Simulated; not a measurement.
## Notes on NaLuSe2

```
Lu Na Se
1.0
     4.01814    0.00000    0.00000
    -2.00907    3.47982    0.00000
     0.00000   -2.31988    6.83305
Lu Na Se
1 1 2
Direct
  0.50000 0.00000 0.50000
  0.00000 0.00000 0.00000
  0.24146 0.48292 0.72438
  0.75854 0.51708 0.27562
```

Single point with PBE, spin-orbit coupling. Cutoff 420 eV, PAW datasets, 6×6×6 Γ-centred k mesh, gaussian filling (width 0.2836 eV).

The state carries no moments; the state need not be the lowest.

- Electronic structure: The gap is 1.70 eV, indirect (the least direct gap found is 2.85 eV). A semilocal functional usually gives too small a gap.
- Charges: Bader charges in e: Na +0.84, Lu +1.82, Se -1.33. In the mean Lu gives up most and Se takes most.
- Formation energy: -1.65 eV an atom against the elements' usual phases (free molecules for gases, crystals otherwise, with no correction for O₂ or N₂), so it is bound against them; other compounds may still compete. Relaxing would lower it.
- Band edges: Within 0.7 eV of the edges, the states project mainly on Se p (92 %) below the gap and on Lu d (77 %) above it.
- Stress: The pressure is 3.0 GPa (compression positive), so with the atoms held at these fractions the cell would first expand.
- Forces: The largest is on Se3 (and as large on other atoms): 0.38 eV/Å, components (0.00, 0.00, 0.38). It makes 123° with the line to a nearest neighbour, Lu1 at 2.78 Å.

Origin: a known structure type with other elements, at an estimated volume, so it need not be a known compound. Caveats: wide smearing.

Time and hardware: the run behind this (4 atoms in its input) needed 36 s of wall time on 2 threads (processor not recorded). The command was `dft run input.yaml --threads 2 --pin off --max-ram 5120MiB --backend cpu --events-out ev --progress --plain --runs-dir out`. The program was a development build.
